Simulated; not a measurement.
**O-17 NMR of the central transition in SiO₂ with one atom moved**

Cell: a computed structure from the Materials Project (it need not be an observed phase), relaxed with PBE at fixed cell and then changed (atom 6 (O) moved by 0.10 Å).

```xyz
12
Lattice="4.9308 0.0000 0.0000 0.0000 8.1797 0.0000 -2.3780 0.0000 4.4040" Properties=species:S:1:pos:R:3 pbc="T T T"
Si    2.0087    7.6728    1.5169
Si    2.9799    4.6088    1.3670
Si    0.5441    3.5829    2.8872
Si   -0.4271    0.5190    3.0370
O     0.7988    7.7189    2.6022
O     2.4322    6.0816    1.2745
O    -0.7084    4.5014    2.4068
O     1.1146    4.1629    4.2952
O     1.7540    3.6290    1.8018
O     0.0759    2.0508    3.0623
O     3.2611    0.4116    1.9972
O     1.4381    0.0731    0.1088
```

Sites (sets of like atoms) are named by element and the number of their first atom in this list.

All values are calculated (DFT, PBE, plane waves and PAW (field gradients read without the response of the frozen cores, which leaves them typically 4 to 6 % off), scalar-relativistic, 420 eV cutoff, Γ-centred 5×3×5 k-points, Fermi–Dirac smearing 0.02 eV), not measured.

O-17 has I = 5/2 and Q = -25.58 mb (Pyykkö 2018); at 7.05 T its Larmor frequency is ν₀ = 40.7 MHz. Only the quadrupole interaction is simulated: positions count from each site's isotropic chemical shift, and shift anisotropy, dipolar and J coupling are left out.

(1) Give C_Q, η, the quadrupolar product P_Q = |C_Q|(1 + η²/3)^½, the second-order isotropic shift and the breadth of the pattern (static powder) for each O site.

## Answers

(1) 

```
site                      first shell  C_Q (MHz)     η  P_Q (MHz)  δ_QIS (ppm)  breadth (kHz)
  O5       2 Si at 1.63 Å, angle 139°      -5.99  0.26       6.05         -133           33.8
  O6  2 Si at 1.57–1.66 Å, angle 167°      -6.62  0.07       6.63         -159           35.7
  O7  2 Si at 1.62–1.63 Å, angle 145°      -6.10  0.20       6.14         -136           33.7
  O8  2 Si at 1.62–1.63 Å, angle 141°      -5.91  0.25       5.97         -129           32.9
  O9       2 Si at 1.63 Å, angle 139°      -5.89  0.27       5.96         -129           33.1
 O10       2 Si at 1.61 Å, angle 173°      -6.69  0.04       6.70         -162           35.5
 O11  2 Si at 1.62–1.63 Å, angle 145°      -6.07  0.23       6.12         -136           34.0
 O12  2 Si at 1.62–1.63 Å, angle 141°      -5.96  0.27       6.03         -132           33.8
```

δ_QIS = −(ν_Q²/30ν₀²)[I(I+1) − 3/4](1 + η²/3) × 10⁶ ppm with ν_Q = 3|C_Q|/[2I(2I−1)]; it falls as 1/B₀² in ppm, and the breadth as 1/B₀ in kHz.

At O5, O7, O8, O9, O11 and O12 V_zz runs parallel to the line that joins its two neighbours (within 2°) in each case. At O6 and O10 V_zz points along the line of its two bonds (within 1°) in each case.

The atoms aren't relaxed after the move (largest force 3.0 eV/Å).

The run took 21 s of wall time (21 s of CPU time) and 0.54 GiB at its peak, on 1 thread of Intel Xeon Platinum 8488C (Sapphire Rapids) (x86_64; 16 cores open to the job, memory cap 3.0 GiB, no GPU), a shared host with a load of 0.2 a core.
